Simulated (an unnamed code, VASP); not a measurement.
## LiSe3 in VASP and in the unnamed code

The input INCAR:

```
  ALGO = Normal
  EDIFF = 1E-7
  EDIFFG = -0.04
  ENCUT = 600
  GGA = PE
  IBRION = 2
  ISIF = 3
  ISMEAR = 0
  LASPH = True
  LCHARG = False
  LREAL = False
  LWAVE = False
  NELM = 100
  NSW = 90
  PREC = Accurate
  SIGMA = 0.1
```

KPOINTS

```
k-points
0
Gamma
  4 4 4
```

POSCAR

```
LiSe3
1.0
    4.3892703900      0.0000000000      0.0000000000
    0.0000000000      4.3892703900      0.0000000000
    0.0000000000      0.0000000000      5.4787875400
Li Se
1 3
Direct
    0.0000000000      0.0000000000      0.0000000000
    0.5000000000      0.5000000000      0.2003199800
    0.5000000000      0.5000000000      0.7996800200
    0.0000000000      0.0000000000      0.5000000000
```

Input for the unnamed code:

```yaml
crystal:
  lattice:
    - [4.38927039, 0.0, 0.0]
    - [0.0, 4.38927039, 0.0]
    - [0.0, 0.0, 5.47878754]
  atoms:
    - { symbol: Li, position: [0.0, 0.0, 0.0] }
    - { symbol: Se, position: [0.5, 0.5, 0.20031998] }
    - { symbol: Se, position: [0.5, 0.5, 0.79968002] }
    - { symbol: Se, position: [0.0, 0.0, 0.5] }
basis:
  ecutwfc: 420
kpoints:
  mp_grid: { grid: [4, 4, 4] }
hamiltonian:
  xc: pbe
scf:
  occupations: { method: gaussian, width: 0.1 }
  lower_state_search: "off"
output:
  forces: true
  stress: true
  eigenvalues: true
relax:
  adjacent_minimum: "off"
  f_tol: 0.04
  max_steps: 70
  cell: { stress_tol: 0.4 }
```

Alike in both runs: task relaxation of cell and atoms; functional PBE; k mesh 4 × 4 × 4; occupations gaussian, width 0.1 eV; no spin polarisation.

|  | VASP | unnamed code |
| --- | --- | --- |
| version | VASP 6.6.1 | unnamed code |
| potentials or method | VASP PAW PBE potentials, release 64 (Li_sv, Se) | scalar-relativistic, plane waves, PAW |
| plane-wave cutoff (eV) | 600 | 420 |
| valence electrons in the cell | 21 | 51 |

```csv
,VASP,unnamed code,unnamed code less VASP
"gap on the k mesh at the Fermi level, each at its own relaxed structure (eV)",none,none,-
relaxed volume (Å³/atom),21.33,21.34,+0.015
relaxed cell length with the largest relative difference (Å),5.406,5.438,+0.0318
energy change over the relaxation (meV/atom),-80,-78,+2.3
```

A gap of «none» marks a metal or a gap that the smearing closes. The two sets of potentials don't hold the same shells in valence.

Caveats: the cutoff is under 1.25 times the usual one of these potentials, so pressure, stress and relaxed cells hold a basis-set (Pulay) error (VASP); the volume moved by over 15 % (VASP).

Cost of the runs:

- unnamed code: 14 s of wall time on 1 thread of an AMD EPYC 7B13 (Zen 3), started by `dft run input.yaml --threads 1 --pin off --max-ram 2560MiB --backend cpu --events-out ev --progress --plain --runs-dir out`.

Each run was timed once on a host shared with other jobs, which can slow it. The unnamed code's time covers its whole relaxation, of 6 steps. The unnamed code was a development build. These times show the scale of the cost.
